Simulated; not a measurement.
This is a relaxation of cell and atoms with the program on a free-standing GaSe-type monolayer of InSe; the level of theory is LDA. The starting cell comes from a relaxation with PBE.

```yaml
crystal:
  lattice:
    - [4.0852975218, 0.0, 0.0]
    - [-2.0426487609, 3.5379714359, 0.0]
    - [0.0, 0.0, 33.7651760032]
  atoms:
    - { symbol: In, position: [0.3333333333, 0.6666666667, 0.3676088424] }
    - { symbol: In, position: [0.3333333333, 0.6666666667, 0.2839500299] }
    - { symbol: Se, position: [0.6666666667, 0.3333333333, 0.4053434179] }
    - { symbol: Se, position: [0.6666666667, 0.3333333333, 0.2462154544] }
  periodic: [true, true, false]
kpoints:
  mp_grid: { grid: [6, 6, 1] }
hamiltonian:
  xc: lda
scf:
  occupations: { method: fermi_dirac, width: 0.02 }
relax:
  f_tol: 0.005
  cell: {}
```

The trajectory has 6 recorded frames, each with fractional positions and then forces in eV/Å along x, y and z. The last, and any step after a large change of cell, is solved on a basis re-selected at its cell; pressure is positive in compression.

Step 1: energy 0.0 meV/atom from step 1, largest force component 0.464 eV/Å; a = 4.085 Å, b = 4.085 Å, c = 33.765 Å, α = 90.00°, β = 90.00°, γ = 120.00°
```
In 0.3333 0.6667 0.3676     0.000   0.000   0.066
In 0.3333 0.6667 0.2840     0.000   0.000  -0.066
Se 0.6667 0.3333 0.4053     0.000   0.000  -0.464
Se 0.6667 0.3333 0.2462     0.000   0.000   0.464
```

Step 2: energy -9.0 meV/atom from step 1, largest force component 0.472 eV/Å; a = 4.014 Å, b = 4.014 Å, c = 33.765 Å, α = 90.00°, β = 90.00°, γ = 120.00°
```
In 0.3333 0.6667 0.3648     0.000   0.000   0.257
In 0.3333 0.6667 0.2867     0.000   0.000  -0.257
Se 0.6667 0.3333 0.3996     0.000   0.000   0.472
Se 0.6667 0.3333 0.2520     0.000   0.000  -0.472
```

Step 3: energy -27.8 meV/atom from step 1, largest force component 0.023 eV/Å; a = 3.992 Å, b = 3.992 Å, c = 33.765 Å, α = 90.00°, β = 90.00°, γ = 120.00°
```
In 0.3333 0.6667 0.3664     0.000   0.000  -0.023
In 0.3333 0.6667 0.2851     0.000   0.000   0.023
Se 0.6667 0.3333 0.4035     0.000   0.000  -0.004
Se 0.6667 0.3333 0.2480     0.000   0.000   0.004
```

Step 4: energy -29.3 meV/atom from step 1, largest force component 0.015 eV/Å; a = 3.963 Å, b = 3.963 Å, c = 33.765 Å, α = 90.00°, β = 90.00°, γ = 120.00°
```
In 0.3333 0.6667 0.3664     0.000   0.000   0.000
In 0.3333 0.6667 0.2852     0.000   0.000   0.000
Se 0.6667 0.3333 0.4040     0.000   0.000  -0.015
Se 0.6667 0.3333 0.2475     0.000   0.000   0.015
```

Step 5: energy -29.4 meV/atom from step 1, largest force component 0.004 eV/Å; a = 3.954 Å, b = 3.954 Å, c = 33.765 Å, α = 90.00°, β = 90.00°, γ = 120.00°
```
In 0.3333 0.6667 0.3663     0.000   0.000  -0.003
In 0.3333 0.6667 0.2852     0.000   0.000   0.003
Se 0.6667 0.3333 0.4040     0.000   0.000   0.004
Se 0.6667 0.3333 0.2475     0.000   0.000  -0.004
```

Step 6: energy -29.1 meV/atom from step 1, largest force component 0.004 eV/Å; a = 3.954 Å, b = 3.954 Å, c = 33.765 Å, α = 90.00°, β = 90.00°, γ = 120.00°
```
In 0.3333 0.6667 0.3663     0.000   0.000  -0.003
In 0.3333 0.6667 0.2852     0.000   0.000   0.003
Se 0.6667 0.3333 0.4040     0.000   0.000   0.004
Se 0.6667 0.3333 0.2475     0.000   0.000  -0.004
```

In 5 steps the area changed by -6.3 %; between the first SCF and the last, each on a basis chosen for its cell, the energy fell by 29.1 meV an atom. At the end: in-plane lattice: a = 3.954 Å, b = 3.954 Å, γ = 120.0°; thickness between the outer nuclei 5.28 Å. In is surrounded by 3 Se at 2.61 Å and 1 In at 2.74 Å; Se is surrounded by 3 In at 2.61 Å.

**Question.** What wall time did it need on 1 × NVIDIA H100 80GB HBM3 with 2 threads of AMD EPYC 7R13 Processor (Zen 3) (shared host), load about 4.7 per core, and how much host memory at the peak?

**Answer.** About 34 s, with a peak of 1.4 GiB.

These are computed values for a spin-unpolarised cell that may be hypothetical; none is a measurement.
